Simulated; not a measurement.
## CuO: levels along high-symmetry lines

```xyz
2
Lattice="2.6368 0.0000 0.0000 0.0000 2.6368 0.0000 0.0000 0.0000 2.6368" Properties=species:S:1:pos:R:3 pbc="T T T"
Cu    0.0000    0.0000    0.0000
O     1.3184    1.3184    1.3184
```

Atoms are numbered in the order listed.

The structure comes from a relaxation in the same program, started in the CsCl type, and has space group Pm-3m. Whether it is a known phase or the ground state wasn't checked.

All numbers below come from an electronic-structure code, DFT, PBE, all-electron LAPW, scalar-relativistic.

Numerical set-up: a Γ-centred 12×12×12 k mesh, Fermi–Dirac smearing of 0.08 eV, basis error target 0.25 meV/atom, no spin polarisation.

Points in fractions of the reciprocal vectors of this cell: Γ (0, 0, 0), X (0, 0.5, 0), M (0.5, 0.5, 0), R (0.5, 0.5, 0.5). The path joins them by straight lines in the order Γ–X–M–Γ–R–X–R–M; legs that retrace an earlier one aren't tabulated. Energies are in eV from the Fermi level.

Question: Is there a gap?

Answer: none: with an odd electron count and no spin polarisation the bands can't all be full, a metal in this set-up (spin order or a larger cell could open a gap).

Question: List the levels between -20 and 6.5 eV at the symmetry points.

Answer: 
Γ: -19.25, -3.20 (×2), -1.82 (×3), -1.55 (×3), 0.68
X: -18.04, -7.64, -3.32 (×2), -2.95, -1.49, -1.10, 0.40 (×2), 6.39
M: -17.32, -5.25 (×2), -2.91, -2.07, -1.99 (×2), -1.13, -0.89, 5.16
R: -16.47, -5.81 (×3), -1.10 (×2), 0.31 (×3)

Timing: the run behind this (2 atoms in its input) took 21 s of wall time on one thread of Arm Neoverse V2, with a peak memory of 0.41 GiB. The command was `dft run input.yaml --threads 1 --pin off --max-ram 2048MiB --backend cpu --events-out ev --progress --plain --runs-dir out`. The host was shared with other jobs. The program was a development build.
